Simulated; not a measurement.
## NaCr: convergence with xc grid

Input of the first run (xc grid 1); the others differ in this setting and in those tied to it:

input.yaml

```yaml
crystal:
  lattice:
    - [3.26383263, 0.0, 0.0]
    - [0.0, 3.26383263, 0.0]
    - [0.0, 0.0, 3.26383263]
  atoms:
    - { symbol: Na, position: [0.497616, 0.500545, 0.509269] }
    - { symbol: Cr, position: [0.006404, -0.006344, 0.00742], spin: 3.0 }
hamiltonian:
  xc: pbe
  pseudopotentials: { kind: paw }
magnetization:
  spin_polarized: true
kpoints:
  mp_grid: { grid: [6, 6, 6] }
scf:
  occupations: { method: cold, width: 0.1 }
output:
  forces: true
  stress: true
  eigenvalues: true
basis:
  xc_grid: 1
```

Potentials or basis: built-in PAW.

Command:

```console
$ dft run input.yaml --threads 2 --pin off --max-ram 5632MiB --backend cpu --events-out ev --progress --plain --runs-dir out
```

The cell isn't the ideal one: atoms moved at random, drawn with an rms of 0.05 Å.

The cell was built by a generator and needn't be a form met in nature.

Hardware: 2 threads of Arm Neoverse V2, with other jobs on the host.

| xc grid | energy less the tightest run, at zero smearing (meV/atom) | SCF cycles | CPU time (s) | peak memory (GiB) |
| --- | --- | --- | --- | --- |
| 1 | 0.01 | 10 | 13 | 0.4 |
| 2 | 0.00 | 10 | 13 | 0.4 |
| 3 | 0.00 | 10 | 13 | 0.42 |
| 4 | 0.00 | 10 | 13 | 0.44 |
| 5 | 0.00 | 10 | 14 | 0.48 |

Against the tightest run, the energy stays within 1 meV/atom from 1 on. The tightest run that finished is the yardstick and may itself not be fully converged.
